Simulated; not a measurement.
A generator proposed this cell of Lu₂Si₂O.

```cif
data_structure
_symmetry_space_group_name_H-M 'I4/mmm'
_symmetry_Int_Tables_number 139
_cell_length_a 3.6084
_cell_length_b 3.6084
_cell_length_c 11.3261
_cell_angle_alpha 90.000
_cell_angle_beta 90.000
_cell_angle_gamma 90.000
_cell_volume 147.47
loop_
_atom_site_label
_atom_site_type_symbol
_atom_site_symmetry_multiplicity
_atom_site_Wyckoff_symbol
_atom_site_fract_x
_atom_site_fract_y
_atom_site_fract_z
_atom_site_occupancy
Lu1 Lu 4 e 0.00000 0.00000 0.35300 1
Si1 Si 4 c 0.00000 0.50000 0.00000 1
O1 O 2 a 0.00000 0.00000 0.00000 1
```

All numbers below come from an electronic-structure code, DFT PBE, scalar-relativistic, plane waves, PAW. Cutoff 420 eV; k points 6×6×6 on the computed 5-atom cell (Γ-centred); Gaussian smearing, width 0.10 eV; no spin polarisation.

Formation energies are uncorrected and refer to the elements' standard structures at the same level (O₂ as a molecule).

Question: What does a single point on this coarse mesh give?

Answer: The pressure is 58.7 GPa (the mean over three directions, positive in compression), the largest force is 7.07 eV/Å, and the energy is +0.74 eV/atom against the elements. The shortest distance is 1.80 Å.

Question: Is it a good guess?

Answer: A poor one: relaxing gains about 1.5 eV/atom (the start's value is from the coarse mesh, so the gain is rough) in 31 ionic steps and ends at −0.78 eV/atom on the finer mesh. The symmetry stays I4/mmm (No. 139). The volume per atom grows by 22.9 %, from 14.7 to 18.1 Å³. The shortest distance goes from 1.80 Å (Si–O) to 2.13 Å (Lu–O). The ratio c/a of the conventional cell changes by a factor of 0.53. Conventional cell: a = 4.778 Å, c = 7.941 Å. Around Lu lie 1 O at 2.13 Å, 4 Si at 3.01 Å and 4 Si at 3.20 Å; Si is surrounded by 2 O at 2.39 Å, 4 Lu at 3.01 Å and 4 Lu at 3.20 Å; O has 2 Lu at 2.13 Å and 4 Si at 2.39 Å.

The last run used a 12×12×12 mesh for its 5-atom cell and Gaussian smearing of 0.10 eV. The relaxation can't lower the symmetry of the start, and the grade says only how near the guess is to its own end. A structure relaxed within its symmetry needn't be a true minimum. Another cell of Lu2Si2O relaxed alike, in P3m1, lies 187 meV/atom lower, so this cell isn't the stable form at this level.

Wall time of the runs with 5 atoms in the input, where recorded: PBE single point, 6.6 s; PBE cell relaxation (3 runs), 3.5 to 5.2 min each. They ran on one thread of Arm Neoverse V2. Launch command: `dft run input.yaml --threads 1 --pin off --max-ram 2560MiB --backend cpu --events-out ev --progress --plain --runs-dir out`. The times give a sense of scale, and aren't a controlled comparison. The hosts were shared, so the times are rough. The program was a development build.
